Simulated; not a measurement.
Computed with DFT PBE, scalar-relativistic, plane waves, PAW. All cells share a 420 eV cutoff and Γ-centred k meshes spaced at most about 0.3 Å⁻¹ (about 0.25 or finer for metals, 2π included). No spin polarisation.

All energies are static (0 K, no zero-point motion).

Two relaxed structures of BeTe3:

A.

```
CELL_PARAMETERS angstrom
8.44147 0.00000 0.00000
-4.22074 7.31053 0.00000
0.00000 0.00000 3.56986
ATOMIC_POSITIONS crystal
Be 0.33333 0.66667 0.75000
Be 0.66667 0.33333 0.25000
Te 0.20328 0.40655 0.25000
Te 0.59345 0.79672 0.25000
Te 0.20328 0.79672 0.25000
Te 0.79672 0.59345 0.75000
Te 0.40655 0.20328 0.75000
Te 0.79672 0.20328 0.75000
```

B.

```
CELL_PARAMETERS angstrom
5.32117 0.00000 0.00000
-2.66059 4.60827 0.00000
0.00000 0.00000 4.68556
ATOMIC_POSITIONS crystal
Be 0.00000 0.00000 0.50000
Te 0.33333 0.66667 0.50000
Te 0.66667 0.33333 0.50000
Te 0.00000 0.00000 0.00000
```

Question: Which would you expect to be lower, and how large is the difference?

Answer: A is lower, by 266 meV/atom. A has space group P6_3/mmc (No. 194), 27.5 Å³/atom and no gap on its mesh; B has space group P6/mmm (No. 191), 28.7 Å³/atom and no gap. Counting Te atoms around Be (those within 1.25 times the shortest such distance or 1.15 times the sum of covalent radii), A has Be 6 and B has Be 2. Even the lower one lies +0.23 eV/atom against the reference forms of the elements (uncorrected), so neither is stable at this level. In A, Be has 6 Te at 2.61 Å; Te is surrounded by 2 Be at 2.61 Å. In B, Be is surrounded by 2 Te at 2.34 Å and 6 Te at 3.07 Å; Te on a site of symmetry -6m2 is surrounded by 3 Te at 3.07 Å and 3 Be at 3.07 Å; around Te on a site of symmetry 6/mmm lie 2 Be at 2.34 Å. Both come from invented guesses. The lowest form computed isn't among them: it has space group P-6m2 (No. 187), 25.4 Å³/atom and lies 45 meV/atom below the best shown.

No dispersion correction is applied, so the spacing and binding between layers, chains or molecules are poorly described (P6/mmm), and this can change margins and order among such cells. These runs have no spin–orbit coupling, which can matter for Te. Cells relaxed within their symmetry can be saddle points. Some types were kept out of the candidates beforehand, so the set may lack a known form.
